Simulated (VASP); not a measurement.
# InP (P6_3mc) in VASP: band structure with LDA

Aim: the band structure of InP with LDA.

Program: VASP 6.6.1. These are calculated values, not measurements. Logs are shortened: lines on timing, memory, paths and dates and some standing lists are left out, and cuts for length are marked.

**1. Starting point**

It takes space group P6_3mc (No. 186, hexagonal). Conventional cell: a = 4.112 Å, b = 4.112 Å, c = 6.756 Å, α = 90.00°, β = 90.00°, γ = 120.00°. In (site symmetry 3m) has 4 P at 2.52 to 2.53 Å as nearest neighbours. P (site symmetry 3m) has 4 In at 2.52 to 2.53 Å as nearest neighbours.

The cell was built by a generator and needn't be a form met in nature.

**2. Band structure, LDA**

INCAR

```
ALGO     = Normal         # electronic algorithm
EDIFF    = 1E-7           # SCF threshold, eV
ENCUT    = 520            # plane-wave cutoff, eV
ISIF     = 2              # what is computed and relaxed
ISMEAR   = 0              # smearing method
LASPH    = T              # aspherical terms in the spheres
LCHARG   = F              # write CHGCAR
LREAL    = F              # projectors in reciprocal space
LWAVE    = F              # write WAVECAR
NELM     = 80             # most SCF steps
PREC     = Accurate       # precision mode
SIGMA    = 0.02           # smearing width, eV
```

KPOINTS

```
k-points
0
Gamma
  10 10 6
```

POSCAR

```
InP                                     
1.0
    4.1122729999      0.0000000000      0.0000000000
   -2.0561365000      3.5613328894      0.0000000000
    0.0000000000      0.0000000000      6.7560326536
  In              P             
     2     2
Direct
     0.3333333300000021    0.6666666699999979    0.0013296507768117
     0.6666666699999979    0.3333333300000021    0.5013296507768118
     0.3333333300000021    0.6666666699999979    0.3756703492231906
     0.6666666699999979    0.3333333300000021    0.8756703492231906
```

KPOINTS_OPT

```
path GMKGALHA,LM,KH
20
line-mode
reciprocal
 0.0000000000  0.0000000000  0.0000000000  G
 0.5000000000  0.0000000000  0.0000000000  M

 0.5000000000  0.0000000000  0.0000000000  M
 0.3333333333  0.3333333333  0.0000000000  K

 0.3333333333  0.3333333333  0.0000000000  K
 0.0000000000  0.0000000000  0.0000000000  G

 0.0000000000  0.0000000000  0.0000000000  G
 0.0000000000  0.0000000000  0.5000000000  A

 0.0000000000  0.0000000000  0.5000000000  A
 0.5000000000  0.0000000000  0.5000000000  L

 0.5000000000  0.0000000000  0.5000000000  L
 0.3333333333  0.3333333333  0.5000000000  H

 0.3333333333  0.3333333333  0.5000000000  H
 0.0000000000  0.0000000000  0.5000000000  A

 0.5000000000  0.0000000000  0.5000000000  L
 0.5000000000  0.0000000000  0.0000000000  M

 0.3333333333  0.3333333333  0.0000000000  K
 0.3333333333  0.3333333333  0.5000000000  H
```

Potentials or basis: VASP PAW LDA potentials, release 64 (In_d, P).

Launch:

```sh
$ cat potpaw_LDA.64/In_d/POTCAR potpaw_LDA.64/P/POTCAR > POTCAR
$ mpirun -np 1 vasp_std > vasp.out
```

OUTCAR:

```text
EDIFF = 1E-7
   ENCUT = 520
   ISIF = 2
   ISMEAR = 0
   LASPH = T
   LREAL = F
   NELM = 80
   PREC = Accurate

 ion  position               nearest neighbor table
   1  0.333  0.667  0.001-   4 2.52   4 2.52   4 2.52   3 2.53
   2  0.667  0.333  0.501-   3 2.52   3 2.52   3 2.52   4 2.53
   3  0.333  0.667  0.376-   2 2.52   2 2.52   2 2.52   1 2.53
   4  0.667  0.333  0.876-   1 2.52   1 2.52   1 2.52   2 2.53

  LATTYP: Found a hexagonal cell.
 ALAT       =     4.1122729999
 C/A-ratio  =     1.6428949765

  Lattice vectors:

 A1 = (   4.1122729999,   0.0000000000,   0.0000000000)
 A2 = (  -2.0561365000,   3.5613328894,   0.0000000000)
 A3 = (   0.0000000000,   0.0000000000,   6.7560326536)

Analysis of symmetry for initial positions (statically):
=====================================================================
 Subroutine PRICEL returns:
 Original cell was already a primitive cell.

 Routine SETGRP: Setting up the symmetry group for a
 hexagonal supercell.

 Subroutine GETGRP returns: Found 12 space group operations
 (whereof  6 operations were pure point group operations)
 out of a pool of 24 trial point group operations.

The static configuration has the point symmetry C_3v.
 The point group associated with its full space group is C_6v.

Analysis of symmetry for dynamics (positions and initial velocities):
=====================================================================
 Subroutine PRICEL returns:
 Original cell was already a primitive cell.

 Routine SETGRP: Setting up the symmetry group for a
 hexagonal supercell.

 Subroutine GETGRP returns: Found 12 space group operations
 (whereof  6 operations were pure point group operations)
 out of a pool of 24 trial point group operations.

The dynamic configuration has the point symmetry C_3v.
 The point group associated with its full space group is C_6v.

 Subroutine INISYM returns: Found 12 space group operations
 (whereof  6 operations are pure point group operations),
 and found     1 'primitive' translations

----------------------------------------------------------------------------------------

                                     Primitive cell

  volume of cell :      98.9433

  direct lattice vectors                    reciprocal lattice vectors
     4.112273000  0.000000000  0.000000000     0.243174517  0.140396873  0.000000000
    -2.056136500  3.561332889  0.000000000     0.000000000  0.280793745  0.000000000
     0.000000000  0.000000000  6.756032654     0.000000000  0.000000000  0.148015862

  length of vectors
     4.112273000  4.112273004  6.756032654     0.280793745  0.280793745  0.148015862

  position of ions in fractional coordinates (direct lattice)
     0.333333330  0.666666670  0.001329651
     0.666666670  0.333333330  0.501329651
     0.333333330  0.666666670  0.375670349
     0.666666670  0.333333330  0.875670349

  ion indices of the primitive-cell ions
   primitive index   ion index
                 1           1
                 2           2
                 3           3
                 4           4

----------------------------------------------------------------------------------------

 KPOINTS: k-points

Automatic generation of k-mesh.
 Grid dimensions read from file:
 generate k-points for:   10   10    6

 Generating k-lattice:

  Cartesian coordinates                     Fractional coordinates (reciprocal lattice)
     0.024317452  0.014039687  0.000000000     0.100000000  0.000000000  0.000000000
     0.000000000  0.028079375  0.000000000     0.000000000  0.100000000  0.000000000
     0.000000000  0.000000000  0.024669310     0.000000000  0.000000000  0.166666667

  Length of vectors
     0.028079375  0.028079375  0.024669310

  Shift w.r.t. Gamma in fractional coordinates (k-lattice)
     0.000000000  0.000000000  0.000000000

 Subroutine IBZKPT returns following result:
 ===========================================

 Found     56 irreducible k-points:

 Following reciprocal coordinates:
            Coordinates               Weight
  0.000000  0.000000  0.000000      1.000000
  0.100000 -0.000000  0.000000      6.000000
  0.200000 -0.000000  0.000000      6.000000
  0.300000 -0.000000  0.000000      6.000000
  0.400000 -0.000000  0.000000      6.000000
  0.500000 -0.000000  0.000000      3.000000
[... 16 lines left out ...]
  0.300000  0.100000  0.166667     24.000000
  0.400000  0.100000  0.166667     24.000000
 [... further k-points ...]
   k-points           NKPTS =     56   k-points in BZ     NKDIM =     56   number of bands    NBANDS=     22
   number of dos      NEDOS =    301   number of ions     NIONS =      4
   total plane-waves  NPLWV =  51200
   dimension x,y,z NGX =    32 NGY =   32 NGZ =   50
   dimension x,y,z NGXF=    64 NGYF=   64 NGZF=  100
   ions per type =               2   2
   NGX,Y,Z   is equivalent  to a cutoff of  12.94, 12.94, 12.30 a.u.
   NGXF,Y,Z  is equivalent  to a cutoff of  25.87, 25.87, 24.61 a.u.
 SYSTEM =  unknown system
   PREC   = accura    normal or accurate (medium, high low for compatibility)
   ISTART =      0    job   : 0-new  1-cont  2-samecut
   ICHARG =      2    charge: 1-file 2-atom 10-const
   ISPIN  =      1    spin polarized calculation?
   LNONCOLLINEAR =      F non collinear calculations
   LSORBIT =      F    spin-orbit coupling
   LASPH  =      T    aspherical Exc in radial PAW
   ENCUT  =  520.0 eV  38.22 Ry    6.18 a.u.   7.65  7.65 12.56*2*pi/ulx,y,z
   NELM   =     80;   NELMIN=  2; NELMDL= -5     # of ELM steps
   EDIFF  = 0.1E-06   stopping-criterion for ELM
   LREAL  =      F    real-space projection
   EDIFFG = 0.1E-05   stopping-criterion for IOM
   NSW    =      0    number of steps for IOM
   IBRION =     -1    ionic relax: 0-MD 1-quasi-New 2-CG
   NFREE  =      0    steps in history (QN), initial steepest desc. (CG)
   ISIF   =      2    stress and relaxation
   ISYM   =      2    0-nonsym 1-usesym 2-fastsym
   POTIM  = 0.5000    time-step for ionic-motion
   TEBEG  =    0.0;   TEEND  =   0.0 temperature during run
   PSTRESS=    0.0 pullay stress
   NELECT =      36.0000    total number of electrons
   NUPDOWN=      -1.0000    fix difference up-down
   EMIN   =  10.00;   EMAX   =-10.00  energy-range for DOS
   EFERMI =   0.00;   METHOD = LEGACY
   ISMEAR =     0;   SIGMA  =   0.02  broadening in eV -4-tet -1-fermi 0-gaus
   EFERMI_NEDOS =   21; number of points for ismear=-14 and -15
   IALGO  =     38    algorithm
   IMIX   =      4    mixing-type and parameters
     AMIX     =   0.40;   BMIX     =  1.00
     AMIX_MAG =   1.60;   BMIX_MAG =  1.00
  volume/ion in A,a.u.               =      24.74       166.93
  Fermi-wavevector in a.u.,A,eV,Ry     =   1.168728  2.208576 18.584551  1.365926
  Thomas-Fermi vector in A             =   2.305211
   LORBIT       =      0    0 simple, 1 ext, 2 COOP (PROOUT), +10 PAW based schemes
   GGA     = CA    functional components
   LHFCALC =     F    Hartree Fock is set to
   AEXX    =    0.0000 exact exchange contribution
   IVDW    =     0    specifies the selected vdW correction
   LEPSILON=     F    determine dielectric tensor
   LRPA    =     F    only Hartree local field effects (RPA)
 non-spin polarized calculation
 Gauss-broadening in eV      SIGMA  =   0.02
  energy-cutoff  :      520.00
  volume of cell :       98.94
 maximum number of plane-waves:      2702
 NGX is ok and might be reduce to    32
   NGX = 15   NGY = 15   NGZ = 25

 number of electron      35.9999994 magnetization

 Free energy of the ion-electron system (eV)
  ---------------------------------------------------
  ext. energy  EPLUGINS =         0.00000000
  ---------------------------------------------------
  free energy    TOTEN  =       -19.32717841 eV

  energy without entropy =      -19.32717841  energy(sigma->0) =      -19.32717841

 E-fermi :   5.3820     XC(G=0):  -9.6806

 val. band max:        5.2488209530   @ k =   0.0000   0.0000   0.0000
 cond. band min:       5.9148156525   @ k =   0.0000   0.0000   0.0000
 fundamental gap:      0.6659946995
 Fermi energy:         5.3819879467

 k-point     1 :       0.0000    0.0000    0.0000
  band No.  band energies     occupation
      1      -9.1531      2.00000
      2      -9.0238      2.00000
      3      -9.0158      2.00000
      4      -9.0158      2.00000
      5      -8.9917      2.00000
      6      -8.9917      2.00000
[... 14 lines left out ...]
     21       9.0716      0.00000
     22       9.0716      0.00000

 k-point     2 :       0.1000   -0.0000    0.0000
  band No.  band energies     occupation
      1      -9.1587      2.00000
      2      -9.0316      2.00000
      3      -9.0175      2.00000
      4      -9.0104      2.00000
      5      -8.9855      2.00000
      6      -8.9848      2.00000
[... 14 lines left out ...]
     21       8.8497      0.00000
     22       9.2753      0.00000

 k-point     3 :       0.2000   -0.0000    0.0000
  band No.  band energies     occupation
      1      -9.1737      2.00000
      2      -9.0678      2.00000
      3      -9.0057      2.00000
      4      -8.9976      2.00000
      5      -8.9681      2.00000
      6      -8.9671      2.00000
[... 14 lines left out ...]
     21       9.0756      0.00000
     22       9.6482      0.00000

 k-point     4 :       0.3000   -0.0000    0.0000
  band No.  band energies     occupation
      1      -9.1927      2.00000
      2      -9.1105      2.00000
      3      -8.9925      2.00000
      4      -8.9855      2.00000
      5      -8.9464      2.00000
      6      -8.9456      2.00000
[... 14 lines left out ...]
     21       9.1757      0.00000
     22       9.8209      0.00000

 k-point     5 :       0.4000   -0.0000    0.0000
  band No.  band energies     occupation
      1      -9.2077      2.00000
      2      -9.1440      2.00000
      3      -8.9830      2.00000
      4      -8.9791      2.00000
      5      -8.9309      2.00000
      6      -8.9275      2.00000
[... 417 lines left out ...]
 k-point    22 :       0.2000    0.1000    0.1667
  band No.  band energies     occupation
      1      -9.1782      2.00000
      2      -9.1013      2.00000
      3      -8.9936      2.00000
      4      -8.9886      2.00000
      5      -8.9588      2.00000
      6      -8.9558      2.00000
[... 14 lines left out ...]
     21       9.2278      0.00000
     22       9.4874      0.00000

 k-point    23 :       0.3000    0.1000    0.1667
  band No.  band energies     occupation
      1      -9.1941      2.00000
      2      -9.1362      2.00000
      3      -8.9834      2.00000
      4      -8.9785      2.00000
      5      -8.9431      2.00000
      6      -8.9391      2.00000
[... 14 lines left out ...]
     21       9.1623      0.00000
     22       9.4942      0.00000

 k-point    24 :       0.4000    0.1000    0.1667
  band No.  band energies     occupation
      1      -9.2033      2.00000
      2      -9.1579      2.00000
      3      -8.9787      2.00000
      4      -8.9730      2.00000
      5      -8.9345      2.00000
      6      -8.9292      2.00000
[... 14 lines left out ...]
     21       9.0290      0.00000
     22       9.7102      0.00000

 [... further k-points ...]

------------------------ aborting loop because EDIFF is reached ----------------------------------------

  FORCE on cell =-STRESS in cart. coord.  units (eV):
  Direction    XX          YY          ZZ          XY          YZ          ZX
  --------------------------------------------------------------------------------------
  -------------------------------------------------------------------------------------
  Total       -0.0271946     -0.0271946     -0.0242273      0.0000000      0.0000000      0.0000000
  in kB       -0.4403591     -0.4403591     -0.3923097      0.0000000      0.0000000      0.0000000
  external PRESSURE =      -0.4243426 kB  Pullay stress =       0.0000000 kB

 VOLUME and BASIS-vectors are now :
 -----------------------------------------------------------------------------
  energy-cutoff  :      520.00
  volume of cell :       98.94
      direct lattice vectors                 reciprocal lattice vectors
     4.112273000  0.000000000  0.000000000     0.243174517  0.140396873  0.000000000
    -2.056136500  3.561332889  0.000000000     0.000000000  0.280793745  0.000000000
     0.000000000  0.000000000  6.756032654     0.000000000  0.000000000  0.148015862

 POSITION                                       TOTAL-FORCE (eV/Angst)
 -----------------------------------------------------------------------------------
     -0.00000      2.37422      0.00898         0.000000     -0.000000     -0.001168
      2.05614      1.18711      3.38700        -0.000000      0.000000     -0.001168
     -0.00000      2.37422      2.53804        -0.000000      0.000000      0.001168
      2.05614      1.18711      5.91606         0.000000      0.000000      0.001168
 -----------------------------------------------------------------------------------
    total drift:                               -0.000011      0.000006      0.000715

  FREE ENERGIE OF THE ION-ELECTRON SYSTEM (eV)
  ---------------------------------------------------
  free  energy   TOTEN  =       -19.3271784091 eV

  energy  without entropy=      -19.3271784091  energy(sigma->0) =      -19.32717841
```

It took 2.8 min on 1 thread of AMD EPYC 9R45 (Zen 5), shared host; peak memory 0.28 GiB.

Results:

| Quantity | Value |
| --- | --- |
| Free energy | -19.3272 eV |
| Pressure | 0.0 GPa |
| Band gap on the k mesh | 0.67 eV, direct |
| Band gap along the path | 0.67 eV, direct |

Levels at the corners of the path, in eV from the valence-band top:
| point | band 15 | band 16 | band 17 | band 18 | band 19 | band 20 | band 21 | band 22 |
| --- | --- | --- | --- | --- | --- | --- | --- | --- |
| Γ | -1.08 | -0.12 | 0.00 | 0.00 | 0.67 | 1.12 | 3.82 | 3.82 |
| M | -3.67 | -2.45 | -2.09 | -1.06 | 1.68 | 2.46 | 3.53 | 4.67 |
| M | -3.67 | -2.45 | -2.09 | -1.06 | 1.68 | 2.46 | 3.53 | 4.67 |
| K | -4.10 | -2.70 | -2.70 | -2.45 | 2.36 | 4.29 | 4.29 | 6.20 |
| K | -4.10 | -2.70 | -2.70 | -2.45 | 2.36 | 4.29 | 4.29 | 6.20 |
| Γ | -1.08 | -0.12 | 0.00 | 0.00 | 0.67 | 1.12 | 3.82 | 3.82 |
| Γ | -1.08 | -0.12 | 0.00 | 0.00 | 0.67 | 1.12 | 3.82 | 3.82 |
| A | -0.60 | -0.60 | -0.60 | -0.60 | 1.70 | 1.70 | 4.44 | 4.44 |
| A | -0.60 | -0.60 | -0.60 | -0.60 | 1.70 | 1.70 | 4.44 | 4.44 |
| L | -1.91 | -1.91 | -1.85 | -1.85 | 1.61 | 1.61 | 3.16 | 3.16 |
| L | -1.91 | -1.91 | -1.85 | -1.85 | 1.61 | 1.61 | 3.16 | 3.16 |
| H | -3.42 | -3.42 | -1.54 | -1.54 | 2.43 | 2.43 | 4.50 | 4.50 |
| H | -3.42 | -3.42 | -1.54 | -1.54 | 2.43 | 2.43 | 4.50 | 4.50 |
| A | -0.60 | -0.60 | -0.60 | -0.60 | 1.70 | 1.70 | 4.44 | 4.44 |
| L | -1.91 | -1.91 | -1.85 | -1.85 | 1.61 | 1.61 | 3.16 | 3.16 |
| M | -3.67 | -2.45 | -2.09 | -1.06 | 1.68 | 2.46 | 3.53 | 4.67 |
| K | -4.10 | -2.70 | -2.70 | -2.45 | 2.36 | 4.29 | 4.29 | 6.20 |
| H | -3.42 | -3.42 | -1.54 | -1.54 | 2.43 | 2.43 | 4.50 | 4.50 |

Caveat: spin-orbit coupling is left out, which moves the levels of the heavy elements.
